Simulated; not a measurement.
The elements of this relaxed trial crystal are hidden behind letters.

```
lattice vectors (Å)
  -4.6304    4.6304    3.1786
   4.6304   -4.6304    3.1786
   4.6304    4.6304   -3.1786
fractional positions
X 0.7500 0.2500 0.5000
X 0.2500 0.7500 0.5000
Z 0.5000 0.5000 0.0000
Q 0.3638 0.8224 0.1862
Q 0.6362 0.1776 0.8138
Q 0.8224 0.6362 0.4586
Q 0.1776 0.3638 0.5414
Q 0.0000 0.0000 0.0000
```

The calculation used an electronic-structure code, DFT PBE, scalar-relativistic, plane waves, PAW. Settings of the last relaxation (8-atom cell): 420 eV, 6×6×6 k points, Gaussian smearing of 0.10 eV, no spin polarisation.

| Quantity | Value |
| --- | --- |
| Space group | I4/m (No. 87) |
| Conventional cell | a = 9.261 Å, c = 6.357 Å |
| Volume per atom | 34.07 Å³ |
| Density | 5.50 g/cm³ |
| Energy over the elements | +0.12 eV/atom |
| Gap on the 6×6×6 mesh of the 8-atom cell | 0 eV (a metal) |

Energies are uncorrected and count from the elements' standard states at the same level.

Q: X is a p-block element of period 3, Z is a p-block element of period 6 and Q is a p-block element of period 5. Which elements are they?

A: X = Si, Z = Bi, Q = Te, so the formula is Si2BiTe5. Density times volume gives a mean mass of 5.50 × 34.07/1.6605 = 112.8 u per atom, and this set has 112.9 u. Around Si lie 4 Te at 2.61 Å and 2 Si at 3.18 Å; around Bi lie 6 Te at 3.18–3.24 Å; Te on a site of symmetry m is surrounded by 2 Si at 2.61 Å, 1 Bi at 3.24 Å and 1 Te at 3.75 Å; 1 more site not described. Other sets within the hints have nearly the same mass, so mass alone doesn't settle it; this one was computed.

Spin–orbit coupling, which can matter for Bi and Te, is left out. An odd number of electrons in the primitive cell allows no gap without spin; a larger cell or a magnetic state could open one. The cell is a metal run without spin; a magnetic state may lie lower. A structure relaxed within its symmetry needn't be a true minimum. Another cell of the same search, in P3m1, lies 94 meV/atom lower, so this cell isn't the stable form at this level.

Timing: 3 of the runs behind this (PBE cell relaxation; inputs of 8 atoms) took 2.1 to 10 min of wall time each, on one thread of Intel Xeon at 2.5 GHz (Skylake/Cascade Lake). Launch command: `dft run input.yaml --threads 1 --pin off --max-ram 2560MiB --backend cpu --events-out ev --progress --plain --runs-dir out`. The hosts were shared, and the program was a development build.
